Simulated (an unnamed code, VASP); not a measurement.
**One calculation of MgSe, two programs**

```
Mg Se
1.0
     3.42987    0.00000    0.00000
     0.00000    3.42987    0.00000
     0.00000    0.00000    3.42987
Mg Se
1 1
Direct
  0.00000 0.00000 0.00000
  0.50000 0.50000 0.50000
```

The cell was built by a generator and needn't be a form met in nature.

Alike in both runs: task single point; functional PBEsol; k mesh 6 × 6 × 6; occupations fermi-dirac, width 0.02 eV; no spin polarisation.

|  | VASP | unnamed code |
| --- | --- | --- |
| version | VASP 6.6.1 | unnamed code |
| potentials or method | VASP PAW PBE potentials, release 64 (Mg, Se) | plane waves, PAW |
| plane-wave cutoff (eV) | 520 | 420 |
| valence electrons in the cell | 8 | 26 |

|  | VASP | unnamed code | unnamed code less VASP |
| --- | --- | --- | --- |
| pressure (GPa) | -0.8 | -0.8 | +0.07 |

With one functional, cell and mesh, what is left measures potentials, basis and numerics. The two sets of potentials don't hold the same shells in valence.

Caveats: the PAW data sets were made with another functional, which shifts forces and pressure a little (VASP).

Time and hardware:

- unnamed code: 2.3 s of wall time on 4 threads (processor not recorded), started by `dft run input.yaml --threads 4 --pin off --max-ram 3686MiB --backend cpu --events-out ev --progress --plain --runs-dir out`.

Each run was timed once on a host shared with other jobs, which can slow it. A run may also have computed things that aren't shown. The unnamed code was a development build.
